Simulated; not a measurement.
An input (plane waves, PAW) for rocksalt-structured ThSb that has something wrong with it:

```yaml
crystal:
  lattice:
    - [0.0, 3.1874505908, 3.1874505908]
    - [3.1874505908, 0.0, 3.1874505908]
    - [3.1874505908, 3.1874505908, 0.0]
  atoms:
    - { symbol: Th, position: [0.5, 0.5, 0.5] }
    - { symbol: Sb, position: [0.0, 0.0, 0.0] }
basis:
  ecutwfc: 500
  ecutrho_ratio: 4
kpoints:
  mp_grid: { grid: [10, 10, 10] }
hamiltonian:
  xc: r2scan
scf:
  occupations: { method: fixed }
  max_iter: 75
output:
  forces: true
  stress: true
```

Launched as:
```sh
dft run input.yaml --threads 2 --pin off --max-ram 2662MiB --backend cpu --events-out ev --progress --plain --runs-dir out
```

Question: What is wrong with it?

Answer: Fixed occupations whatever the gap. Against the sound input: scf.occupations: {"method": "gaussian", "width": 0.05} → {"method": "fixed"} (the cap on iterations is only a precaution).

What the program printed:

```
Error: inconsistent input (scf.occupations.method, magnetization): a σ = 0 step fill (method: fixed, or a smearing width below the step floor) cannot realise an odd electron count (27) without a locked total moment — the per-k integer fill puts the same N_el/2 bands in each spin channel; set magnetization.spin_polarized: true with magnetization.spin_locking.lock_magnetization: hard and an odd magnetization.initial_magnetization (the unpaired electron then fills one channel), or use a smearing method with a finite width, such as fermi_dirac
```

The input was refused before any iteration.  The run before the change (r²SCAN, 500 eV, 10×10×10 mesh) gave:

| run | P (GPa) | gap on the mesh (eV) | cell moment (μB) | largest force component (eV/Å) |
| --- | --- | --- | --- | --- |
| sound | 0.0 | metal | – | 0.000 |

The start was a prototype's sites filled with these elements; the Crystallography Open Database holds the compound in this structure.

Of that run: The cell is a metal with an odd number of electrons, and spin polarisation wasn't tried.
